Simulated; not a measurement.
All numbers below come from DFT PBE, scalar-relativistic, plane waves, PAW. All cells share a 420 eV cutoff and Γ-centred k meshes spaced at most about 0.3 Å⁻¹ (about 0.25 or finer for metals, 2π included). No spin polarisation.

Temperature and zero-point effects are left out.

Question: Order these relaxed structures of Zn3CdS4 by energy, lowest first, with the energy over the lowest of them.
A.

```
Zn Cd S
1.0
    -2.78417    2.78417    5.54408
     2.78417   -2.78417    5.54408
     2.78417    2.78417   -5.54408
Zn Cd S
3 1 4
Direct
  0.75000 0.25000 0.50000
  0.50000 0.50000 0.00000
  0.25000 0.75000 0.50000
  0.00000 0.00000 0.00000
  0.86671 0.39593 0.00000
  0.60408 0.60408 0.47079
  0.39593 0.86671 0.00000
  0.13329 0.13329 0.52921
```

B.

```
Zn Cd S
1.0
     4.71361    0.00000    0.00000
     0.00000    4.71361    0.00000
     0.00000    0.00000    7.09249
Zn Cd S
3 1 4
Direct
  0.00000 0.00000 0.50000
  0.50000 0.50000 0.26180
  0.50000 0.50000 0.73820
  0.00000 0.00000 0.00000
  0.00000 0.50000 0.25797
  0.50000 0.00000 0.25797
  0.00000 0.50000 0.74203
  0.50000 0.00000 0.74203
```

C.

```
Zn Cd S
1.0
     3.92010    0.00000    0.00000
    -1.96005    3.39491    0.00000
     0.00000    0.00000   12.96084
Zn Cd S
3 1 4
Direct
  0.33333 0.66667 0.50265
  0.66667 0.33333 0.26196
  0.66667 0.33333 0.74279
  0.33333 0.66667 0.00642
  0.33333 0.66667 0.20319
  0.33333 0.66667 0.68477
  0.66667 0.33333 0.44404
  0.66667 0.33333 0.92417
```

Answer: A (0 meV/atom), C (15 meV/atom), B (706 meV/atom). Forms: A I-42m; C P3m1; B P4/mmm. Counting S atoms around Cd and Zn (those within 1.25 times the shortest such distance or 1.15 times the sum of covalent radii, 1.27 where that leaves under three; the shortest distance is added where it exceeds 1.18 times the sum of covalent radii; a slash parts the counts of unlike sites): A has Zn 4, Cd 4; C has Zn 4, Cd 4; B has Zn 4/8 from 2.9 Å, Cd 8 from 3.0 Å. All come from invented guesses. Shaken at random and relaxed again, A came back. Shaken at random and relaxed again, C came back.

The k mesh leaves some 4 meV/atom of noise in the energy of each metallic cell. Cells without such a test can be saddle points. Some candidate types were left out of the draw beforehand, so a known form may be missing.
